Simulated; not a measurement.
Relaxed sheet of GdSeI:

```yaml
crystal:
  lattice:
    - [4.24786, 0.00000, 0.00000]
    - [-2.12393, 3.67876, 0.00000]
    - [0.00000, 0.00000, 32.00000]
  periodic: [true, true, false]
  atoms:
    - { symbol: Gd, position: [0.00000, 0.00000, 0.50781] }
    - { symbol: Se, position: [0.33333, 0.66667, 0.54882] }
    - { symbol: I, position: [0.66667, 0.33333, 0.44337] }
```

Computed with DFT PBE+D3(BJ), scalar-relativistic, plane waves, PAW. Plane waves to 420 eV, a k mesh through Γ of 9×9×1 on the computed 3-atom cell and Gaussian smearing (0.02 eV); collinear spin with starting moments 7.6 0.0 0.0 μB. The sheet is isolated along c (Coulomb cut-off).

Atoms relax at each strain; gaps are the least on the k mesh and, where one was run, the band path; stress is positive in compression. Unstrained, the thickness is 3.374 Å; its gap was read on the k mesh alone and doesn't compare with the rows, so it is left out.

Under biaxial strain:

```json
{"strain (%)": "-4", "ΔE (meV/cell)": "70.3", "σxx (N/m)": "1.96", "σyy (N/m)": "1.96", "gap": "1.62 eV", "thickness (Å)": "3.551"}
{"strain (%)": "-2", "ΔE (meV/cell)": "?", "σxx (N/m)": "?", "σyy (N/m)": "?", "gap": "?", "thickness (Å)": "?"}
{"strain (%)": "+2", "ΔE (meV/cell)": "16.0", "σxx (N/m)": "-0.79", "σyy (N/m)": "-0.79", "gap": "1.73 eV", "thickness (Å)": "3.283"}
{"strain (%)": "+4", "ΔE (meV/cell)": "61.7", "σxx (N/m)": "-1.48", "σyy (N/m)": "-1.48", "gap": "1.65 eV", "thickness (Å)": "3.193"}
{"strain (%)": "+7", "ΔE (meV/cell)": "180.4", "σxx (N/m)": "-2.35", "σyy (N/m)": "-2.35", "gap": "1.46 eV", "thickness (Å)": "3.052"}
```

Question: Fill in the missing row.

Answer: ΔE (meV/cell): 16.8, σxx (N/m): 0.90, σyy (N/m): 0.90, gap: 1.68 eV, thickness (Å): 3.464.

The state reached may not be the lowest one. Spin-orbit coupling is left out, which matters for the bands of heavy elements. Without a Hubbard U the f levels lie too near the Fermi level, so gaps, band edges and the localisation of f electrons are unreliable. The sheet is a generated trial structure of the 1T type, which may not exist. Semilocal functionals without U can misjudge the magnetic state of such a slab.

The stresses at ±2 % give slopes of 42 (xx) and 42 N/m (yy), which are C11 + C12 and C22 + C12 of the sheet. The energy agrees: (ΔE₊ + ΔE₋)/(ε²·A) with A = 15.63 Å² is 84 N/m, against their sum of 84 N/m.

Wall time of the runs with 3 atoms in the input, where recorded: PBE+D3(BJ) cell relaxation, 66 s; PBE+D3(BJ) relaxation (5 runs), 76 s to 2 min each. They ran on 4 threads of Arm Neoverse V1. Launch command: `dft run input.yaml --threads 4 --pin off --max-ram 10240MiB --backend cpu --events-out ev --progress --plain --runs-dir out`. This isn't a like-for-like benchmark. The hosts were shared, so the times are rough. The program was a development build.
